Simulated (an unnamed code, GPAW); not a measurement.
**furan-2,5-dithiol between two Pd chains: relaxation, then transmission at several levels**

Wanted: T(E) of furan-2,5-dithiol between two Pd chains at a relaxed geometry in two programs, beside the unrelaxed structure.

Main program and level: GPAW 26.7.0 and the unnamed code; unnamed-code plane waves; relaxation of the junction with the lead ends held, in the first sound run; inputs show where later runs differ.

## (1) Set-up

The cell holds 25 atoms: 16 Pd, 2 S, 4 C, 1 O and 2 H. Its edges and angles: a = 14.107 Å, b = 9.000 Å, c = 45.614 Å, α = 90.0°, β = 90.0°, γ = 90.0°. Regions: left lead, 8 atoms (8 Pd); channel, 9 atoms (2 S, 4 C, 1 O and 2 H); right lead, 8 atoms (8 Pd). Vacuum lies along a and b. The structure is stacked along c, and the current runs across the ab planes.

## (2) Relaxation

Transmission follows bond lengths closely, so the atoms between the held lead ends are relaxed first, from a slightly shaken start that lets symmetry break.

Contents of input.yaml:

```yaml
crystal:
  lattice:
    - [14.1071481532, 0.0, 0.0]
    - [0.0, 9.0, 0.0]
    - [0.0, 0.0, 45.6141868872]
  atoms:
    - { symbol: Pd, position: [0.5, 0.5, 0.027403755] }
    - { symbol: Pd, position: [0.5, 0.5, 0.0822112649] }
    - { symbol: Pd, position: [0.5, 0.5, 0.1370187748] }
    - { symbol: Pd, position: [0.5, 0.5, 0.1918262847] }
    - { symbol: Pd, position: [0.5, 0.5, 0.2466337946] }
    - { symbol: Pd, position: [0.5, 0.5, 0.3014413045] }
    - { symbol: Pd, position: [0.5007528942, 0.4999834488, 0.3558991877] }
    - { symbol: Pd, position: [0.4951586959, 0.5000623846, 0.4116662457] }
    - { symbol: S, position: [0.3561838333, 0.4982107161, 0.438649033] }
    - { symbol: C, position: [0.3767827644, 0.4992374962, 0.4747307129] }
    - { symbol: O, position: [0.4635293512, 0.4991492738, 0.4867019231] }
    - { symbol: H, position: [0.2329737921, 0.50396441, 0.493988891] }
    - { symbol: C, position: [0.3055389047, 0.4981685374, 0.497062289] }
    - { symbol: C, position: [0.4529485896, 0.4987038051, 0.5168462405] }
    - { symbol: C, position: [0.3580725473, 0.5000445613, 0.5224542021] }
    - { symbol: S, position: [0.5484704097, 0.4976817469, 0.5394860544] }
    - { symbol: H, position: [0.3272387171, 0.5051984406, 0.5457925677] }
    - { symbol: Pd, position: [0.5005467511, 0.5003998756, 0.5892676691] }
    - { symbol: Pd, position: [0.5019649153, 0.4981636586, 0.6447827947] }
    - { symbol: Pd, position: [0.5, 0.5, 0.6985586955] }
    - { symbol: Pd, position: [0.5, 0.5, 0.7533662054] }
    - { symbol: Pd, position: [0.5, 0.5, 0.8081737153] }
    - { symbol: Pd, position: [0.5, 0.5, 0.8629812252] }
    - { symbol: Pd, position: [0.5, 0.5, 0.9177887351] }
    - { symbol: Pd, position: [0.5, 0.5, 0.972596245] }
kpoints:
  mp_grid: { grid: [1, 1, 2] }
hamiltonian:
  xc: pbe
scf:
  occupations: { method: fermi_dirac, width: 0.1 }
relax:
  f_tol: 0.03
  max_steps: 80
  constraints: [{ sites: [0, 1, 2, 3, 4, 5, 19, 20, 21, 22, 23, 24] }]
```

Run with:

```bash
dft run input.yaml --threads 4 --pin off --max-ram 8192MiB --backend cpu --events-out ev --progress --plain --runs-dir out
```

Numbers of over 12 decimals in the logs are rounded to 6 here.

The log of the run:

```text
Engine: dft, aarch64-unknown-linux-gnu
Pseudopotentials: kind: paw
Pseudopotential: Pd, paw, valence charge 18, recommended cutoff 420 eV (normal), Pd.paw
Pseudopotential: S, paw, valence charge 6, recommended cutoff 420 eV (normal), S.paw
Pseudopotential: C, paw, valence charge 4, recommended cutoff 420 eV (normal), C.paw
Pseudopotential: O, paw, valence charge 6, recommended cutoff 420 eV (normal), O.paw
Pseudopotential: H, paw, valence charge 1, recommended cutoff 420 eV (normal), H.paw
Functional definition: PBE
  parameter kappa = 0.804
  parameter beta = 0.066725
  exchange = pbe_x(kappa = kappa, mu = beta*pi^2/3)
  correlation = pbe_c(beta = beta)
Crystal: 25 atoms, lattice volume = 5791.375 Å³
Basis set: ecut = 420 eV, 113029 PW (Γ), exchange–correlation on 192×128×640 points (8 copies of the dense FFT grid, shifted against one another)
Bands: 195, of which v1, the nominal top of the filled ones, is band 162 counted from 1 (161 counted from 0)
Symmetry: 1 space group operations
Space group: P1 (ITA 1), of the structure as read, at distance tolerance 1.8e-4 Å
k-points: 2
Non-local potential: Pd, projectors of the file, l = 0: 2, l = 1: 2, l = 2: 2, l = 3: 1
Non-local potential: S, projectors of the file, l = 0: 2, l = 1: 2, l = 2: 2
Non-local potential: C, projectors of the file, l = 0: 2, l = 1: 2, l = 2: 1
Non-local potential: O, projectors of the file, l = 0: 2, l = 1: 2, l = 2: 1
Non-local potential: H, projectors of the file, l = 0: 2, l = 1: 1
PAW form: soft (Blöchl's): semilocal exchange-correlation on the pseudo side does not see the compensation charge
PAW one-centre angular grid: Pd, 590 points (default); XC on 64 Gauss nodes
PAW one-centre angular grid: S, 110 points (default); XC on 64 Gauss nodes
PAW one-centre angular grid: C, 110 points (default); XC on 64 Gauss nodes
PAW one-centre angular grid: O, 110 points (default); XC on 64 Gauss nodes
PAW one-centre angular grid: H, 110 points (default); XC on 64 Gauss nodes
Initial density: superposition of atomic densities (neutral atoms: chi_scale 0, normalization atom), corrected by the library's trained network
Initial wavefunctions: pseudopotential atomic-orbital guess
Functional: x = pbe(κ = 0.804, μ = 0.219515), c = pbe(β = 0.066725)
SCF iter   1: F=—  HF=-114932.074411 eV  |F-HF|=—  |Δ(HF+E_count)|=         —  Δρ=5.06e-3  dr2=1.00e1  ethr=1.77e-3  ⟨swp⟩=12.0  Hψ=2204  notcnv=0  defer=19
preconditioner: auto → LDOS  [metal: Δε(μ)=0.001 eV  Ē_g=4.995 eV  σ=0.100 eV  W_gap=0.00  n_scr=490 (ndim 8)  ℏωp=6.8 eV  f_vac=0.834  D(μ)=47.50/eV (n_scr^D=186)  β→1.0]
SCF iter   2: F=—  HF=-114931.784968 eV  |F-HF|=—  |Δ(HF+E_count)|=   2.89e-1  Δρ=2.84e-3  dr2=1.94e0  ethr=1.77e-3  ⟨swp⟩=4.0  Hψ=877  notcnv=0  defer=24
SCF iter   3: F=—  HF=-114931.770443 eV  |F-HF|=—  |Δ(HF+E_count)|=   1.45e-2  Δρ=1.08e-3  dr2=1.41e-1  ethr=5.97e-4  ⟨swp⟩=3.0  Hψ=802  notcnv=0  defer=23
SCF iter   4: F=—  HF=-114931.771571 eV  |F-HF|=—  |Δ(HF+E_count)|=   1.13e-3  Δρ=4.72e-4  dr2=1.59e-2  ethr=4.37e-5  ⟨swp⟩=2.0  Hψ=499  notcnv=0  defer=23
SCF iter   5: F=—  HF=-114931.775409 eV  |F-HF|=—  |Δ(HF+E_count)|=   3.84e-3  Δρ=2.32e-4  dr2=5.69e-3  ethr=4.91e-6  ⟨swp⟩=3.0  Hψ=440  notcnv=0  defer=23
SCF iter   6: F=—  HF=-114931.775917 eV  |F-HF|=—  |Δ(HF+E_count)|=   5.08e-4  Δρ=1.31e-4  dr2=1.75e-3  ethr=1.76e-6  ⟨swp⟩=2.0  Hψ=490  notcnv=0  defer=23
SCF iter   7: F=—  HF=-114931.776068 eV  |F-HF|=—  |Δ(HF+E_count)|=   1.51e-4  Δρ=7.93e-5  dr2=7.05e-4  ethr=5.40e-7  ⟨swp⟩=2.0  Hψ=429  notcnv=0  defer=23
SCF iter   8: F=—  HF=-114931.776234 eV  |F-HF|=—  |Δ(HF+E_count)|=   1.66e-4  Δρ=4.64e-5  dr2=2.18e-4  ethr=2.18e-7  ⟨swp⟩=1.5  Hψ=392  notcnv=0  defer=23
SCF iter   9: F=—  HF=-114931.776301 eV  |F-HF|=—  |Δ(HF+E_count)|=   6.73e-5  Δρ=1.88e-5  dr2=3.69e-5  ethr=6.72e-8  ⟨swp⟩=2.0  Hψ=514  notcnv=0  defer=23
SCF iter  10: F=-114931.776355 eV  HF=-114931.776343 eV  |F-HF|=1.14e-5  |Δ(HF+E_count)|=   4.19e-5  Δρ=6.71e-6  dr2=5.70e-6  ethr=6.94e-9  ⟨swp⟩=4.5  Hψ=1251  notcnv=0
SCF 1 converged in 10 iterations: F = -114931.776355 eV  dr2 = 5.70e-6
  greatest PAW one-centre occupation: 0.999 electrons in one spin orbital (limit 2), on the Pd atom at site 7 (counted from 0), in its partial waves of l = 0
relax step   1: F+E_penalty+E_count = -114931.77635454 eV  Δ(F+E_penalty+E_count) = +0.000e0 eV  max|allowed force component| = 3.233e0 eV/Å  Δτ_max = 0.0000 Å  (10 SCF iters, dr2 threshold 2.25e-5 eV, accepted)
Initial density: handed on by an earlier stage of this run
Initial wavefunctions: those handed on with the density
iter 1 solved again at ethr=9.94e-5 eV; its pass at ethr=3.10e-3 eV (dr2=3.22e-1 eV) is discarded
SCF iter   1: F=—  HF=-114932.160594 eV  |F-HF|=—  |Δ(HF+E_count)|=         —  Δρ=3.20e-3  dr2=2.91e-1  ethr=9.94e-5  ⟨swp⟩=2.0  Hψ=1291  notcnv=0  defer=24
preconditioner: auto → LDOS  [metal: Δε(μ)=0.016 eV  Ē_g=5.151 eV  σ=0.100 eV  W_gap=0.04  n_scr=490 (ndim 8)  ℏωp=6.8 eV  f_vac=0.834  D(μ)=50.28/eV (n_scr^D=188)  β→1.0]
SCF iter   2: F=—  HF=-114932.117352 eV  |F-HF|=—  |Δ(HF+E_count)|=   4.32e-2  Δρ=1.10e-3  dr2=7.53e-2  ethr=8.98e-5  ⟨swp⟩=3.0  Hψ=688  notcnv=0  defer=24
SCF iter   3: F=—  HF=-114932.103109 eV  |F-HF|=—  |Δ(HF+E_count)|=   1.42e-2  Δρ=4.05e-4  dr2=1.19e-2  ethr=2.32e-5  ⟨swp⟩=2.0  Hψ=682  notcnv=0  defer=24
SCF iter   4: F=—  HF=-114932.100979 eV  |F-HF|=—  |Δ(HF+E_count)|=   2.13e-3  Δρ=1.35e-4  dr2=1.62e-3  ethr=3.67e-6  ⟨swp⟩=2.0  Hψ=688  notcnv=0  defer=24
SCF iter   5: F=—  HF=-114932.101033 eV  |F-HF|=—  |Δ(HF+E_count)|=   5.47e-5  Δρ=7.56e-5  dr2=7.01e-4  ethr=5.01e-7  ⟨swp⟩=2.0  Hψ=576  notcnv=0  defer=24
SCF iter   6: F=—  HF=-114932.101162 eV  |F-HF|=—  |Δ(HF+E_count)|=   1.29e-4  Δρ=4.91e-5  dr2=2.76e-4  ethr=2.16e-7  ⟨swp⟩=2.0  Hψ=406  notcnv=0  defer=24
SCF iter   7: F=-114932.101251 eV  HF=-114932.101258 eV  |F-HF|=6.36e-6  |Δ(HF+E_count)|=   9.58e-5  Δρ=2.60e-5  dr2=6.75e-5  ethr=3.09e-8  ⟨swp⟩=3.0  Hψ=1283  notcnv=0
SCF 2 converged in 7 iterations: F = -114932.101251 eV  dr2 = 6.75e-5
  greatest PAW one-centre occupation: 0.999 electrons in one spin orbital (limit 2), on the Pd atom at site 6 (counted from 0), in its partial waves of l = 0
relax step   2: F+E_penalty+E_count = -114932.10125140 eV  Δ(F+E_penalty+E_count) = -3.249e-1 eV  max|allowed force component| = 1.494e0 eV/Å  Δτ_max = 0.1477 Å  (7 SCF iters, dr2 threshold 1.00e-4 eV, accepted)
SCF iter   1: F=—  HF=-114932.358839 eV  |F-HF|=—  |Δ(HF+E_count)|=         —  Δρ=4.48e-3  dr2=5.85e-1  ethr=2.05e-3  ⟨swp⟩=4.0  Hψ=1113  notcnv=0  defer=24
[...]
relax step  11: F+E_penalty+E_count = -114932.35812381 eV  Δ(F+E_penalty+E_count) = -1.864e-3 eV  max|allowed force component| = 4.498e-2 eV/Å  Δτ_max = 0.0275 Å  (8 SCF iters, dr2 threshold 2.84e-6 eV, accepted)
relax step  12: F+E_penalty+E_count = -114932.35915248 eV  Δ(F+E_penalty+E_count) = -1.029e-3 eV  max|allowed force component| = 5.082e-2 eV/Å  Δτ_max = 0.0934 Å  (9 SCF iters, dr2 threshold 9.08e-7 eV, accepted)
relax step  13: F+E_penalty+E_count = -114932.36102655 eV  Δ(F+E_penalty+E_count) = -1.874e-3 eV  max|allowed force component| = 3.643e-2 eV/Å  Δτ_max = 0.1328 Å  (9 SCF iters, dr2 threshold 1.16e-6 eV, accepted)
relax step  14: F+E_penalty+E_count = -114932.36125546 eV  Δ(F+E_penalty+E_count) = -2.289e-4 eV  max|allowed force component| = 5.038e-2 eV/Å  Δτ_max = 0.1550 Å  (12 SCF iters, accepted)
relax step  15: F+E_penalty+E_count = -114932.36231257 eV  Δ(F+E_penalty+E_count) = -1.057e-3 eV  max|allowed force component| = 2.270e-2 eV/Å  Δτ_max = 0.0375 Å  (9 SCF iters, dr2 threshold 1.30e-6 eV, accepted)
relax step  16: F+E_penalty+E_count = -114932.36231283 eV  Δ(F+E_penalty+E_count) = -2.668e-7 eV  max|allowed force component| = 2.268e-2 eV/Å  Δτ_max = 0.0000 Å  (4 SCF iters, accepted)
relax step  17: F+E_penalty+E_count = -114932.36274985 eV  Δ(F+E_penalty+E_count) = -4.370e-4 eV  max|allowed force component| = 1.488e-2 eV/Å  Δτ_max = 0.0321 Å  (9 SCF iters, accepted)
SCF iter   1: F=—  HF=-114932.371982 eV  |F-HF|=—  |Δ(HF+E_count)|=         —  Δρ=1.25e-3  dr2=4.42e-2  ethr=1.58e-4  ⟨swp⟩=4.0  Hψ=1008  notcnv=0  defer=28
preconditioner: auto → LDOS  [metal: Δε(μ)=0.013 eV  Ē_g=5.076 eV  σ=0.100 eV  W_gap=0.03  n_scr=490 (ndim 8)  ℏωp=6.8 eV  f_vac=0.834  D(μ)=50.63/eV (n_scr^D=188)  β→1.0]
SCF iter   2: F=—  HF=-114932.367372 eV  |F-HF|=—  |Δ(HF+E_count)|=   4.61e-3  Δρ=5.26e-4  dr2=2.08e-2  ethr=1.36e-5  ⟨swp⟩=3.0  Hψ=847  notcnv=0  defer=28
SCF iter   3: F=—  HF=-114932.362255 eV  |F-HF|=—  |Δ(HF+E_count)|=   5.12e-3  Δρ=1.37e-4  dr2=1.20e-3  ethr=6.42e-6  ⟨swp⟩=2.0  Hψ=656  notcnv=0  defer=28
SCF iter   4: F=—  HF=-114932.362110 eV  |F-HF|=—  |Δ(HF+E_count)|=   1.45e-4  Δρ=5.98e-5  dr2=2.50e-4  ethr=3.69e-7  ⟨swp⟩=3.0  Hψ=678  notcnv=0  defer=28
SCF iter   5: F=—  HF=-114932.362123 eV  |F-HF|=—  |Δ(HF+E_count)|=   1.27e-5  Δρ=2.06e-5  dr2=4.60e-5  ethr=7.72e-8  ⟨swp⟩=3.0  Hψ=433  notcnv=0  defer=28
SCF iter   6: F=—  HF=-114932.363092 eV  |F-HF|=—  |Δ(HF+E_count)|=   9.69e-4  Δρ=1.16e-5  dr2=1.65e-5  ethr=1.42e-8  ⟨swp⟩=2.0  Hψ=556  notcnv=0  defer=28
SCF iter   7: F=—  HF=-114932.363103 eV  |F-HF|=—  |Δ(HF+E_count)|=   1.10e-5  Δρ=7.65e-6  dr2=6.61e-6  ethr=5.08e-9  ⟨swp⟩=2.0  Hψ=404  notcnv=0  defer=28
SCF iter   8: F=—  HF=-114932.363111 eV  |F-HF|=—  |Δ(HF+E_count)|=   7.49e-6  Δρ=3.34e-6  dr2=1.43e-6  ethr=2.04e-9  ⟨swp⟩=2.0  Hψ=546  notcnv=0  defer=28
SCF iter   9: F=—  HF=-114932.363113 eV  |F-HF|=—  |Δ(HF+E_count)|=   2.16e-6  Δρ=1.80e-6  dr2=3.66e-7  ethr=4.42e-10  ⟨swp⟩=2.0  Hψ=376  notcnv=0  defer=28
SCF iter  10: F=—  HF=-114932.363114 eV  |F-HF|=—  |Δ(HF+E_count)|=   1.14e-6  Δρ=9.61e-7  dr2=1.13e-7  ethr=3.09e-11  ⟨swp⟩=4.0  Hψ=1230  notcnv=0
SCF iter  11: F=-114932.363114 eV  HF=-114932.363114 eV  |F-HF|=7.75e-8  |Δ(HF+E_count)|=   3.51e-7  Δρ=4.36e-7  dr2=2.06e-8  ethr=3.09e-11  ⟨swp⟩=3.0  Hψ=936  notcnv=0
smearing: bands 161 to 162 share 2.007 electrons (they would hold 2.000 with every lower band full and every higher one empty; bands counted from 0; each is filled to between 0.4876 and 0.5307 of a full level; at each k-point the levels lie within 1.6e-2 eV, against a smearing width of 0.1000 eV). The entropy term TS of this state is 1.6119 eV
SCF 18 converged in 11 iterations: F = -114932.363114 eV  dr2 = 2.06e-8
relax step  18: F+E_penalty+E_count = -114932.36311428 eV  Δ(F+E_penalty+E_count) = -3.644e-4 eV  max|allowed force component| = 1.196e-2 eV/Å  Δτ_max = 0.0573 Å  (11 SCF iters, accepted)
SCF converged after 11 iterations
Free energy (F): -114932.363114 eV
Harris-Foulkes:  -114932.363114 eV  (|F-HF|=7.75e-8)
Internal energy: -114930.751187 eV  (E = F + TS)
E sigma→0 (E₀):  -114931.557151 eV
Entropy (-TS):   -1.611927 eV (-64.477 meV/atom)
Fermi energy:    -3.984482 eV
--- Per-component energies (eV) ---
  E_band       = -9155.016081
  E_kinetic    = 9006.612472
  E_local      = -124400.106276  (includes V_loc(G=0)·N_el)
  E_nonlocal   = 3734.969083
  E_hartree    = 55870.557498
  E_xc         = -3124.027567
  E_vxc        = -3839.876193  (∫ρ·V_xc dr)
  E_paw        = -61793.992735  (= ΣΔE_a)
  E_vpaw       = -5397.728532  (= ΣTr[D̂ρ^β])
  E_aug_tail   = 0.003059  (compensation charges beyond the density's cutoff)
  E_ewald      = 5775.233280
  E_smearing   = -1.611927  (= −TS)
  E_closure    = 0.000000  (closes the sum)
  Σ components = -114932.363114   (vs F -114932.363114, Δ=0.00e0)
--- Forces (eV/Å), atoms counted from 1 ---
  atom   1  Pd     0.00043292     0.00045292    -0.00998324
  atom   2  Pd    -0.00236121    -0.00011070     0.00394008
  atom   3  Pd    -0.00067698    -0.00004137     0.02284428
  atom   4  Pd    -0.00639453    -0.00129553    -0.03392263
  atom   5  Pd    -0.02942830    -0.00322654     0.11280596
  atom   6  Pd     0.04323343     0.00142629    -0.02805657
  atom   7  Pd     0.00057622    -0.00031960    -0.00083151
  atom   8  Pd     0.00142211    -0.00065418    -0.00132079
  atom   9  S     -0.00198801    -0.00145558     0.00424391
  atom  10  C      0.00586276     0.00687328    -0.00303475
  atom  11  O     -0.00343510    -0.00041572     0.00165105
  atom  12  H      0.00215777     0.00008719    -0.00055942
  atom  13  C     -0.00144330    -0.00252097    -0.00030320
  atom  14  C      0.00178111    -0.01007014     0.00153460
  atom  15  C     -0.00118931     0.00381529     0.00046035
  atom  16  S     -0.00130017    -0.00167541    -0.01195916
  atom  17  H      0.00170848    -0.00042246     0.00064266
  atom  18  Pd    -0.00228322     0.00595739     0.00231294
  atom  19  Pd     0.00277777    -0.00770475     0.00144226
  atom  20  Pd    -0.02036058     0.05548378     0.00059226
  atom  21  Pd     0.01073718    -0.03718011    -0.09455128
  atom  22  Pd    -0.00047915    -0.00522757     0.06185409
  atom  23  Pd     0.00022098    -0.00101285    -0.03920410
  atom  24  Pd     0.00035127    -0.00159034     0.00199378
  atom  25  Pd     0.00008613     0.00088765     0.00740499
  max |Σ_I F_I| component: 6.00e-5 eV/Å
--- Relaxed structure (18 steps of the walk, 18 accepted, 0 SCFs on fresh bases) ---
  F+E_penalty+E_count = -114932.36311428 eV   max|allowed force component| = 1.196e-2 eV/Å
  atoms:
    - { symbol: Pd, position: [0.5, 0.5, 0.027403755] }
    - { symbol: Pd, position: [0.5, 0.5, 0.0822112649] }
    - { symbol: Pd, position: [0.5, 0.5, 0.137019] }
    - { symbol: Pd, position: [0.5, 0.5, 0.191826] }
    - { symbol: Pd, position: [0.5, 0.5, 0.2466337946] }
    - { symbol: Pd, position: [0.5, 0.5, 0.3014413045] }
    - { symbol: Pd, position: [0.454799, 0.492430, 0.354820] }
    - { symbol: Pd, position: [0.515325, 0.491168, 0.409483] }
    - { symbol: S, position: [0.394442, 0.489566, 0.439844] }
    - { symbol: C, position: [0.403762, 0.492904, 0.476750] }
    - { symbol: O, position: [0.485010, 0.492477, 0.493480] }
    - { symbol: H, position: [0.250864, 0.497304, 0.488318] }
    - { symbol: C, position: [0.323858, 0.496720, 0.495810] }
    - { symbol: C, position: [0.457438, 0.496873, 0.522994] }
    - { symbol: C, position: [0.357118, 0.499067, 0.524162] }
    - { symbol: S, position: [0.541763, 0.498227, 0.549159] }
    - { symbol: H, position: [0.316807, 0.501678, 0.544412] }
    - { symbol: Pd, position: [0.493454, 0.537360, 0.594936] }
    - { symbol: Pd, position: [0.517011, 0.419332, 0.646025] }
    - { symbol: Pd, position: [0.5, 0.5, 0.6985586955] }
    - { symbol: Pd, position: [0.5, 0.5, 0.7533662054] }
    - { symbol: Pd, position: [0.5, 0.5, 0.808174] }
    - { symbol: Pd, position: [0.5, 0.5, 0.8629812252] }
    - { symbol: Pd, position: [0.5, 0.5, 0.9177887351] }
    - { symbol: Pd, position: [0.5, 0.5, 0.972596245] }
```

It took 23 min on 4 threads of Arm Neoverse N1, shared host; peak memory 6.3 GiB.

Relaxation path:

| step | energy less that of the first step (eV) | largest force component (eV/Å) |
| --- | --- | --- |
| 1 | 0.0000 | 3.2331 |
| 2 | -0.3249 | 1.4942 |
| 3 | -0.4450 | 0.8197 |
| 4 | -0.5171 | 0.5053 |
| 5 | -0.5548 | 0.3456 |
| 6 | -0.5680 | 0.1008 |
| 7 | -0.5769 | 0.0548 |
| 8 | -0.5783 | 0.0364 |
| 9 | -0.5791 | 0.0289 |
| 10 | -0.5799 | 0.0672 |
| 11 | -0.5818 | 0.0450 |
| 12 | -0.5828 | 0.0508 |
| 13 | -0.5847 | 0.0364 |
| 14 | -0.5849 | 0.0504 |
| 15 | -0.5860 | 0.0227 |
| 16 | -0.5860 | 0.0227 |
| 17 | -0.5864 | 0.0149 |
| 18 | -0.5868 | 0.0120 |

The atoms that moved most (Å):

| atom | dx | dy | dz | length |
| --- | --- | --- | --- | --- |
| Pd19 | 0.212 | -0.709 | 0.057 | 0.743 |
| Pd7 | -0.648 | -0.068 | -0.049 | 0.654 |
| S9 | 0.540 | -0.078 | 0.054 | 0.548 |
| S16 | -0.095 | 0.005 | 0.441 | 0.451 |
| O11 | 0.303 | -0.060 | 0.309 | 0.437 |
| Pd18 | -0.100 | 0.333 | 0.259 | 0.433 |
| C10 | 0.381 | -0.057 | 0.092 | 0.396 |
| H12 | 0.252 | -0.060 | -0.259 | 0.366 |

This step gave:

- free energy: -114932.3631 eV
- smearing term TS: 1.612 eV
- symmetry operations: 1

The relaxation lowered the energy of the cell by 0.587 eV.

[end of part 1 of 3]

[Logs are printed without paths, hosts, clocks, repeated set-up lines and the standing remarks that a program may print on its own settings, such as how far it seeks lower states.]

[Hosts, paths, dates, database ids (printed as entryN), source tags and the programs' standing remarks are cut or masked in the printed files.]
